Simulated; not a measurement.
**Na2BeF4 — ²³Na NMR of the central transition**

Cell: an entry of the Crystallography Open Database (COD), ions relaxed with PBE at fixed cell.

Space group P2_1/c (No. 14); a = 5.5590, b = 8.0703, c = 8.8983 Å, β = 118.71°.

```
site  Wyckoff  site symmetry       x       y       z
 Na1       4e              1  0.9111  0.1560  0.6255
 Na5       4e              1  0.6447  0.0130  0.8653
  Be       4e              1  0.2523  0.3038  0.9610
 F13       4e              1  0.7112  0.5674  0.8990
 F17       4e              1  0.0108  0.1833  0.9308
 F21       4e              1  0.1734  0.3928  0.7901
 F25       4e              1  0.4837  0.8054  0.9792
```

One atom of each set is listed.

Method: Kohn–Sham DFT, r2SCAN, plane waves and PAW, scalar-relativistic, 500 eV cutoff, Γ-centred 5×3×3 k-points, Fermi–Dirac smearing 0.02 eV.

²³Na has I = 3/2 and Q = 104.0 mb (Pyykkö 2018); at 9.4 T its Larmor frequency is ν₀ = 105.9 MHz. Only the quadrupole interaction is simulated: positions count from each site's isotropic chemical shift, and J coupling is left out, as are shift anisotropy and dipolar coupling, which fast spinning averages.

(1) Give C_Q, η, the quadrupolar product P_Q = |C_Q|(1 + η²/3)^½, the second-order isotropic shift and the breadth of the pattern (fast magic-angle spinning) for each Na site.

Results:

(1) 

```
site         first shell  C_Q (MHz)     η  P_Q (MHz)  δ_QIS (ppm)  breadth (kHz)
 Na1  7 F at 2.27–2.53 Å       1.51  0.71       1.63        -5.94           1.44
 Na5  6 F at 2.27–2.48 Å      -1.09  0.84       1.21        -3.28          0.782
```

δ_QIS = −(ν_Q²/30ν₀²)[I(I+1) − 3/4](1 + η²/3) × 10⁶ ppm with ν_Q = 3|C_Q|/[2I(2I−1)]; it falls as 1/B₀² in ppm, and the breadth as 1/B₀ in kHz.

Hardware: 1 thread of Arm Neoverse V1 (aarch64; 8 cores open to the job, memory cap 3.0 GiB, no GPU), a shared host with a load of 0.6 a core. Wall time 2.5 min, CPU time 2.5 min, peak memory 1.7 GiB.
